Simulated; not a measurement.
# Relaxing bismuth (fcc)

Computed with DFT, revPBE, plane waves (420 eV) with PAW, scalar-relativistic. The PAW files were generated under PBE, with cores re-solved for the functional.

k-point mesh 11×11×11, Fermi-Dirac smearing 0.1 eV, no spin polarisation. Cell and atoms relax.

Starting structure:

```cif
data_structure
_symmetry_space_group_name_H-M 'P 1'
_symmetry_Int_Tables_number 1
_cell_length_a 3.5580
_cell_length_b 3.5580
_cell_length_c 3.5580
_cell_angle_alpha 60.000
_cell_angle_beta 60.000
_cell_angle_gamma 60.000
_cell_volume 31.85
loop_
_atom_site_label
_atom_site_type_symbol
_atom_site_fract_x
_atom_site_fract_y
_atom_site_fract_z
_atom_site_occupancy
Bi1 Bi 0.00000 0.00000 0.00000 1
```

The pressure at the start is 1.0 GPa. By how much does the volume change?

From 31.85 to 32.51 Å³ per atom, 2.1 %. The final cell has a = 5.066 Å.

How much energy does the relaxation gain?

2.1 meV per atom.

Path of the relaxation (the plane waves are chosen anew near the end, which can shift the energy a little):

| step | E − E(final) (meV/atom) | V (Å³/atom) | P (GPa) | max force (eV/Å) |
| --- | --- | --- | --- | --- |
| 0 | 2.05 | 31.849 | 1.02 | 0.000 |
| 1 | 0.19 | 32.607 | -0.14 | 0.000 |
| 2 | 0.13 | 32.511 | -0.01 | 0.000 |
| 3 | 0.00 | 32.511 | -0.01 | 0.000 |

The revPBE relaxation behind this took 2.2 s of wall time on 2 threads (processor not recorded). The program was a development build.
